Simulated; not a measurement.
All numbers below come from an electronic-structure code, DFT PBE, scalar-relativistic, plane waves, PAW. All cells share a 420 eV cutoff and Γ-centred k meshes spaced at most about 0.3 Å⁻¹ (about 0.25 or finer for metals, 2π included). No spin polarisation.

All energies are static (0 K, no zero-point motion).

Compare these two cells of Sc₂Si₃Se, each relaxed at this level.

A.

```yaml
crystal:
  lattice:
    - [4.10505, 0.00000, 0.00000]
    - [-2.05253, 3.55508, 0.00000]
    - [0.00000, 0.00000, 7.57179]
  atoms:
    - { symbol: Sc, position: [0.66667, 0.33333, 0.78356] }
    - { symbol: Sc, position: [0.33333, 0.66667, 0.21643] }
    - { symbol: Si, position: [0.66667, 0.33333, 0.41469] }
    - { symbol: Si, position: [0.33333, 0.66667, 0.58531] }
    - { symbol: Si, position: [0.00000, 0.00000, 0.50000] }
    - { symbol: Se, position: [0.00000, 0.00000, 0.00000] }
```

B.

```yaml
crystal:
  lattice:
    - [3.83547, -4.11448, 0.00000]
    - [3.83547, 4.11448, 0.00000]
    - [0.00000, 0.00000, 3.76782]
  atoms:
    - { symbol: Sc, position: [0.00000, 0.50000, 0.50000] }
    - { symbol: Sc, position: [0.50000, 0.00000, 0.50000] }
    - { symbol: Si, position: [0.18610, 0.81390, 0.00000] }
    - { symbol: Si, position: [0.81390, 0.18610, 0.00000] }
    - { symbol: Si, position: [0.00000, 0.00000, 0.50000] }
    - { symbol: Se, position: [0.50000, 0.50000, 0.00000] }
```

Question: Which is lower in energy, and by how much?

Answer: A is lower, by 198 meV/atom. A has space group P-3m1 (No. 164), 18.4 Å³/atom and no gap on its mesh; B has space group Cmmm (No. 65), 19.8 Å³/atom and no gap. Counting Se or Si atoms around Sc (for each partner element, those within 1.25 times its shortest distance or 1.15 times the sum of covalent radii, where it is the nearest in units of that sum or under 1.3; a plus sign parts groups by distance over the sum of covalent radii), A has Sc 7+3 and B has Sc 6+4. A holds Si–Si nets (shortest 2.46 Å); B holds Si–Si chains (shortest 2.43 Å). The denser one is the lower, and pressure would at first widen the difference. In A, Sc has 4 Si at 2.79–2.81 Å, 3 Se at 2.88 Å and 3 Si at 3.20 Å; Si on a site of symmetry 3m has 3 Si at 2.46 Å, 3 Si at 2.70 Å and 4 Sc at 2.79–2.81 Å; around Se lie 6 Sc at 2.88 Å; 1 more site not described. In B, Sc has 6 Si at 2.74–2.81 Å and 4 Se at 3.39 Å; Si on a site of symmetry m2m has 2 Si at 2.43 Å, 1 Se at 2.58 Å, 4 Sc at 2.74 Å and 1 Si at 3.06 Å; around Se lie 2 Si at 2.58 Å; 1 more site not described. Both come from invented guesses.

Cells relaxed within their symmetry can be saddle points.
